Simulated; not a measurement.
Level of theory: DFT PBE, scalar-relativistic, plane waves, PAW. Cutoff 420 eV, Γ-centred meshes of about 0.25 Å⁻¹ or finer for metals and 0.3 Å⁻¹ for insulators (2π included), Gaussian smearing. No spin polarisation.

Temperature and zero-point effects are left out.

Compare these two cells of LuH3, each relaxed at this level.

1.

```
Lu H
1.0
     4.00879    0.00000    0.00000
     0.00000    4.00879    0.00000
     0.00000    0.00000    4.00879
Lu H
2 6
Direct
  0.50000 0.50000 0.50000
  0.00000 0.00000 0.00000
  0.00000 0.50000 0.75000
  0.00000 0.50000 0.25000
  0.25000 0.00000 0.50000
  0.75000 0.00000 0.50000
  0.50000 0.25000 0.00000
  0.50000 0.75000 0.00000
```

2.

```
Lu H
1.0
     0.00000    2.72425    2.50576
     2.34174    0.00000    2.50576
     2.34174    2.72425    0.00000
Lu H
1 3
Direct
  0.15084 0.15084 0.84916
  0.87582 0.87582 0.62418
  0.37582 0.37582 0.12418
  0.59136 0.59136 0.40864
```

Problem. Which is lower in energy, and by how much?

Solution. Cell 1 is lower, by 25 meV/atom. Cell 1 has the A15 type, space group Pm-3n (No. 223), 8.1 Å³/atom and a gap of 0.47 eV on its mesh; cell 2 has space group Fmm2 (No. 42), 8.0 Å³/atom and a gap of 0.11 eV. Counting H atoms around Lu (those within 1.25 times the shortest such distance or 1.15 times the sum of covalent radii, 1.27 where that leaves under three), cell 1 has Lu 12 and cell 2 has Lu 11. In cell 1, Lu has 12 H at 2.24 Å; H has 2 H at 2.00 Å, 4 Lu at 2.24 Å and 8 H at 2.45 Å. In cell 2, Lu is surrounded by 11 H at 2.12–2.36 Å; around H on a site of symmetry 2 lie 2 H at 2.10 Å, 2 Lu at 2.12 Å, 2 Lu at 2.26 Å, 4 H at 2.29–2.34 Å, 2 H at 2.51 Å and 2 H at 2.72 Å; H on a site of symmetry mm2 is surrounded by 4 H at 2.10 Å, 1 Lu at 2.21 Å, 4 H at 2.29 Å and 2 Lu at 2.36 Å. Both come from trial cells of a structure search, whose lowest cell (anti-Na3As type, P6_3/mmc, 8.7 Å³/atom) lies 64 meV/atom below the lower of the two.

Kohn–Sham gaps at this level usually fall short of measured ones. With hydrogen, zero-point motion can shift such differences by 10 meV/atom or more. Small gaps are read on the mesh alone, and bands can cross between its points. With atoms moved at random, cell 1 came back. Cell 2 had no clear such test and can be a saddle point. Some candidate types were left out of the draw beforehand, so a known form may be missing.

Cost: 3 of the runs behind this (PBE cell relaxation; inputs of 4 to 8 atoms) took 21 to 72 s of wall time each, on one thread of AMD EPYC 9R45 (Zen 5). Launch command: `dft run input.yaml --threads 1 --pin off --max-ram 2560MiB --backend cpu --events-out ev --progress --plain --runs-dir out`. The hosts were shared, and the program was a development build.
